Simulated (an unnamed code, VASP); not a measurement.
# Si: VASP beside the unnamed code

```
Si
1.0
     0.00000    2.71765    2.71765
     2.71765    0.00000    2.71765
     2.71765    2.71765    0.00000
Si
2
Direct
  0.00000 0.00000 0.00000
  0.25000 0.25000 0.25000
```

Alike in both runs: task single point; functional r2SCAN; dispersion rVV10; k mesh 10 × 10 × 10; occupations gaussian, width 0.02 eV; no spin polarisation.

```csv
,VASP,unnamed code
version,VASP 6.6.1,unnamed code
potentials or method,"VASP PAW PBE potentials, release 64 (Si)","scalar-relativistic, plane waves, PAW"
plane-wave cutoff (eV),520,500
valence electrons in the cell,8,8
```

```csv
,VASP,unnamed code,unnamed code less VASP
gap on the k mesh at the Fermi level (eV),0.75,0.74,-0.012
least direct gap on the mesh (eV),2.75,2.73,-0.017
pressure (GPa),-0.2,0.0,+0.21
```

Caveats: the PAW data sets were made with another functional, which shifts forces and pressure a little (VASP). A k mesh can miss the band edges. r2SCAN opens gaps a little over a GGA but as a rule still falls short of measured ones.

Cost of the runs:

|  | VASP | unnamed code |
| --- | --- | --- |
| wall time | not given | 1.4 s |
| run on | 1 core | 4 threads |
| processor | Intel Xeon Platinum 8375C (Ice Lake) | Intel Xeon 6975P-C (Granite Rapids) |
| launch command | `mpirun -np 1 vasp_std > vasp.out` | `dft run input.yaml --threads 4 --pin off --max-ram 10240MiB --backend cpu --events-out ev --progress --plain --runs-dir out` |

Each run was timed once on a host shared with other jobs, which can slow it. A run may also have computed things that aren't shown. The unnamed code was a development build.
